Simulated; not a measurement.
Method: DFT PBE, scalar-relativistic, plane waves, PAW. Cutoff 420 eV, Γ-centred meshes of about 0.25 Å⁻¹ or finer for metals and 0.3 Å⁻¹ for insulators (2π included), Gaussian smearing. No spin polarisation.

Temperature and zero-point effects are left out.

Two relaxed structures of Ta₅AlB₂:

1. Space group I4/mcm (No. 140), tetragonal, a = 6.295 Å, c = 11.766 Å. Around Ta on a site of symmetry m lie 3 B at 2.43–2.47 Å, 2 Al at 2.70 Å and 11 Ta at 2.83–3.43 Å; Ta on a site of symmetry 4/m is surrounded by 4 B at 2.51 Å, 8 Ta at 2.83 Å and 2 Al at 2.94 Å; around Al lie 8 Ta at 2.70 Å and 2 Ta at 2.94 Å; B has 1 B at 2.14 Å and 8 Ta at 2.43–2.51 Å.

2. Space group Cmcm (No. 63), orthorhombic, a = 13.062 Å, b = 7.076 Å, c = 5.101 Å. Ta on a site of symmetry 2 has 4 B at 2.53–2.55 Å, 2 Ta at 2.55 Å, 2 Al at 2.71 Å, 4 Ta at 2.89–2.97 Å and 2 Ta at 3.34 Å; Ta on a site of symmetry m2m has 2 B at 2.50 Å, 1 Al at 2.74 Å, 2 Al at 2.91 Å, 2 Ta at 2.98 Å and 8 Ta at 3.17–3.34 Å; around Ta on a site of symmetry m lie 1 B at 2.37 Å, 3 B at 2.57–2.68 Å, 1 Al at 2.66 Å, 9 Ta at 2.89–3.17 Å and 1 Ta at 3.60 Å; Al has 7 Ta at 2.66–2.74 Å, 2 Al at 2.88 Å and 2 Ta at 2.91 Å; B has 9 Ta at 2.37–2.68 Å and 2 B at 3.09 Å.

Question: Which is lower in energy, and by how much?

Answer: Cell 1 is lower, by 222 meV/atom. Cell 1 has space group I4/mcm (No. 140), 14.6 Å³/atom and no gap on its mesh; cell 2 has space group Cmcm (No. 63), 14.7 Å³/atom and no gap. Counting Al or Ta atoms around B (for each partner element, those within 1.25 times its shortest distance or 1.15 times the sum of covalent radii, where it is the nearest in units of that sum or under 1.3), cell 1 has B 8 and cell 2 has B 9. Both come from trial cells of a structure search.

Spin–orbit coupling, which can matter for Ta, is left out. With atoms moved at random, cell 1 came back. Cell 2 had no clear such test and can be a saddle point.

Wall time of the runs, where recorded: PBE cell relaxation (2 runs, 16 atoms), 2.2 to 2.4 min each on one thread; PBE phonon run, 33 min on 3 threads. They ran on AMD EPYC 9R45 (Zen 5). Launch command of the longest: `dft run input.yaml --threads 3 --pin off --max-ram 7680MiB --backend cpu --events-out ev --progress --plain --runs-dir out`. This isn't a like-for-like benchmark. The hosts were shared, and the program was a development build.
